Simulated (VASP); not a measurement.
# VASP inputs for ZrS2 (distorted 1T (CdI2) bulk)

INCAR

```
NELM = 120
ISMEAR = -1
LCHARG = .FALSE.
EDIFF = 1E-7
LWAVE = .FALSE.
GGA = PE
LASPH = .TRUE.
PREC = Accurate
IBRION = -1
ISIF = 2
ENCUT = 520
LREAL = .FALSE.
NBANDS = 19
SIGMA = 0.02
NSW = 0
```

KPOINTS

```
KPOINTS created by Atomic Simulation Environment
0
Gamma
8 8 4
0 0 0
```

POSCAR

```
Zr S
 1.0000000000000000
     3.5367000000000002    0.0011000000000000   -0.0198000000000000
    -1.7674000000000001    3.1865000000000001    0.0180000000000000
    -0.0316000000000000    0.0148000000000000    5.7592999999999996
 Zr  S
   1   2
Cartesian
  1.7092363399999997  3.1807002500000001  5.6262970399999990
  0.0172262500000000  2.0895015199999998  1.3943089799999999
  1.7944438399999998  1.0157608999999999  4.3798070600000001
```

VASP ran with the recommended PBE PAW datasets (24 valence electrons in the cell).

Predict the results.

gap between bands v and c on the k mesh 0.84 eV; least direct gap on the k mesh 1.35 eV; pressure 10.6 GPa; largest force 2.83 eV/Å.

Run time: the PBE single point behind this (3 atoms in its input) took 61 s of wall time on one MPI rank of Intel Xeon 6975P-C. The command was `mpirun -np 1 vasp_std`. The host was shared with other jobs, which can slow a run.
